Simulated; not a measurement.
## Sb started on an O site in α-quartz SiO2, 72 atoms, charge 0

All numbers come from an electronic-structure code (PAW, plane waves, no spin–orbit coupling) at the single k point (¼, ¼, ¼) without its symmetry partners. The atoms were relaxed with PBEsol in a fixed cell; other functionals are single points on those atoms unless said otherwise. The valence top and gap of the host come from its small cell on a dense mesh, with the band extrema sought between the mesh points, lined up by the mean potential, PBEsol gap 5.72 eV, HSE06 gap 7.67 eV.

Cell: a = 9.902 Å, b = 9.902 Å, c = 10.886 Å, α = 90.00°, β = 90.00°, γ = 120.00°.

Nearest atoms after relaxation, from the placed atom (for vacancies from the middle of the vacant sites): Si at 2.43 Å, Si at 2.45 Å, O at 2.98 Å, O at 3.02 Å, O at 3.05 Å, O at 3.11 Å, O at 3.16 Å, O at 3.18 Å.

Chemical potentials μ are those of reference phases of the elements at zero temperature by the same functional (the usual solids, diamond for C, grey Sn, and the molecules H2, N2, O2, F2, Cl2, Br2 and S8).

```tsv
functional	E(defect) − E(host) − Σ nμ + q·E_VBM (eV)	monopole (eV)	alignment (eV)	formation energy at E_F = VBM (eV)	moment (μB)	wall time, shared host
PBEsol	8.14	0.00	0.00	8.14	1.0	4.2 min on 7 threads of Neoverse-V2 (relaxation)
```

(1) Estimate the formation energy and moment that HSE06 gives on these atoms.

HSE06 one-electron levels near the gap (the ten most localised at most), from the host's valence top:

```
level (eV)  spin  filling  atoms sharing it  element of the atom with most weight
     -0.01    up     1.00              26.2                                spread
      0.00  down     1.00              26.9                                spread
      0.10    up     1.00              25.8                                spread
      0.11  down     1.00              26.2                                spread
      1.77    up     1.00               6.0                                    Sb
      1.93  down     1.00               6.0                                    Sb
      2.53    up     1.00               4.0                                    Sb
      2.77  down     1.00               3.9                                    Sb
      3.65    up     1.00               2.6                                    Sb
      5.76  down     0.00               3.0                                    Sb
```

PBEsol tends to spread a hole over several anions where a hybrid would trap it on one, and single points on PBEsol atoms lack that distortion.

All elements are taken at their own reference at once; growth conditions shift these energies, within the limits that competing phases set.

One k point and a cell of this size can leave errors of several tenths of an eV in such numbers.

## Answers

(1) 8.53 eV at E_F = VBM, moment 1.0 μB.
